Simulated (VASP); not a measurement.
**Results of a VASP single-point calculation on CsH (strained rocksalt)**

POSCAR

```
Cs H
 1.0000000000000000
     0.0769682246000000    3.2024494487999999    3.2024494487999999
     3.2024494487999999    0.0769682246000000    3.2024494487999999
     3.2024494487999999    3.2024494487999999    0.0769682246000000
 Cs  H
   1   1
Cartesian
  0.0000000000000000  0.0000000000000000  0.0000000000000000
  3.2409335611000016  3.2409335611000012  3.2409335611000012
```

```json
{
  "gap between bands v and c": "2.26 eV",
  "least direct gap": "2.29 eV"
}
```

Band v is the last that the valence electrons fill when counted band by band, and c is the next. Levels in eV from the top of v:

```
point    v−1      v     c   c+1
    Γ  -7.88  -1.76  4.98  5.32
    X  -8.16  -1.22  3.14  5.79
    K  -8.10  -0.82  3.42  4.97
    L  -7.96  -0.02  2.26  4.86
    W  -8.22  -0.77  4.18  4.30
```

Problem. Which of these levels of theory gave these results?
A. HSE06
B. PBEsol
C. PBE
D. PBE with spin–orbit coupling
E. r²SCAN
F. PBE0
G. LDA

Solution. C.

The INCAR was:

```
LREAL = .FALSE.
IBRION = -1
LASPH = .TRUE.
ENCUT = 520
EDIFF = 1E-7
NSW = 0
ISIF = 2
PREC = Accurate
GGA = PE
LWAVE = .FALSE.
ISMEAR = -1
NBANDS = 12
LCHARG = .FALSE.
SIGMA = 0.02
NELM = 120
```

The PBE single point behind this (2 atoms in its input) took 54 s of wall time on one MPI rank of Intel Xeon Platinum 8488C. Command: `mpirun -np 1 vasp_std`. The host was shared, so the time is rough.
